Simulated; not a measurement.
**Li2HN: ¹⁴N nuclear quadrupole resonance**

Cell: a computed structure from the Materials Project (it need not be an observed phase), ions relaxed with PBE at fixed cell.

Space group Pnma (No. 62); a = 7.8392, b = 3.6005, c = 4.9175 Å.

```
site  Wyckoff  site symmetry       x       y       z
 Li1       4c            .m.  0.6013  0.2500  0.0387
 Li5       4c            .m.  0.7034  0.2500  0.5931
   H       4c            .m.  0.9212  0.2500  0.1099
   N       4c            .m.  0.8516  0.2500  0.2894
```

One atom of each set is listed.

All values are calculated (DFT, r2SCAN, plane waves and PAW, scalar-relativistic, 500 eV cutoff, Γ-centred 4×8×6 k-points, Fermi–Dirac smearing 0.02 eV), not measured.

¹⁴N: I = 1, Q = 20.44 mb (year-2017 value). Static lattice, zero field.

Q: At which frequencies do the ¹⁴N NQR lines lie?

A: For I = 1 the lines are ν± = (3/4)|C_Q|(1 ± η/3) and ν₀ = |C_Q|η/2.

```
site  atoms  V_zz (10²¹ V/m²)  C_Q (MHz)     η  line frequencies (MHz)
   N      4              6.62       3.27  0.15       0.250, 2.33, 2.58
```

At N V_zz points along its shortest bond, to H (within 3°).

The largest force is 0.3 eV/Å, so the atoms aren't at the calculated equilibrium and relaxing them would move these values.

The run behind this (16 atoms in its input) took 60 s of wall time on one thread of Arm Neoverse V2. The command was `dft run input.yaml --threads 1 --pin off --max-ram 2560MiB --backend cpu --events-out ev --progress --plain --runs-dir out`. The host was shared, so the time is rough. The program was a development build.
